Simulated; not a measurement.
All numbers below come from an electronic-structure code, DFT PBE, scalar-relativistic, plane waves, PAW. Settings: cutoff 420 eV, Γ-centred meshes spaced at most about 0.3 Å⁻¹ (2π included), Gaussian smearing. No spin polarisation in the final relaxations.

All energies are static (0 K, no zero-point motion).

Two forms of AlGaO3 were relaxed alike.

A.

```xyz
10
Lattice="2.4645 1.4229 4.4666 -2.4645 1.4229 4.4666 0.0000 -2.8458 4.4666" Properties=species:S:1:pos:R:3 pbc="T T T"
Al    0.0000    0.0000    8.7254
Al    0.0000    0.0000    4.6745
Ga    0.0000    0.0000   11.5156
Ga    0.0000    0.0000    1.8843
O    -0.9623   -1.3764    5.5424
O     1.6732   -0.1452    5.5424
O    -0.7108    1.5216    5.5424
O     0.9623    1.3764    7.8576
O    -1.6732    0.1452    7.8576
O     0.7108   -1.5216    7.8576
```

B.

```xyz
10
Lattice="2.4686 1.4252 4.4548 -2.4686 1.4252 4.4548 0.0000 -2.8505 4.4548" Properties=species:S:1:pos:R:3 pbc="T T T"
Al    0.0000    0.0000    8.0614
Al    0.0000    0.0000    5.3029
Ga    0.0000    0.0000   11.9653
Ga    0.0000    0.0000    1.3990
O     1.4479    0.0000    6.6821
O    -0.7239    1.2539    6.6821
O    -0.7239   -1.2539    6.6821
O     0.9022    1.4252    4.4548
O    -1.6854    0.0687    4.4548
O     0.7832   -1.4940    4.4548
```

Question: Which arrangement of the elements on these sites is preferred, and by what margin?

Answer: A is lower, by 7 meV/atom. The two share one framework of sites and differ in which element sits where. A has the ilmenite type, space group R-3 (No. 148), 9.4 Å³/atom and a gap of 3.79 eV on its mesh; B has Al and Ga ordered on corundum sites, space group R32 (No. 155), 9.4 Å³/atom and a gap of 3.78 eV. Counting O atoms around Al and Ga (those within 1.25 times the shortest such distance or 1.15 times the sum of covalent radii; a plus sign parts nearer from farther groups), A has Al 6, Ga 3+3 and B has Al 6, Ga 6. Both come from invented guesses.

Kohn–Sham gaps at this level usually fall short of measured ones. With atoms moved at random, R-3 came back. Other cells relaxed within their symmetry can be saddle points.

Cost: of two of the runs behind this (PBE cell relaxation; inputs of 10 atoms), the shorter needed 32 s of wall time and the longer 40 s, on one thread of Intel Xeon Platinum 8259CL (Skylake/Cascade Lake). Launch command: `dft run input.yaml --threads 1 --pin off --max-ram 2560MiB --backend cpu --events-out ev --progress --plain --runs-dir out`. The hosts were shared with other jobs. The program was a development build.
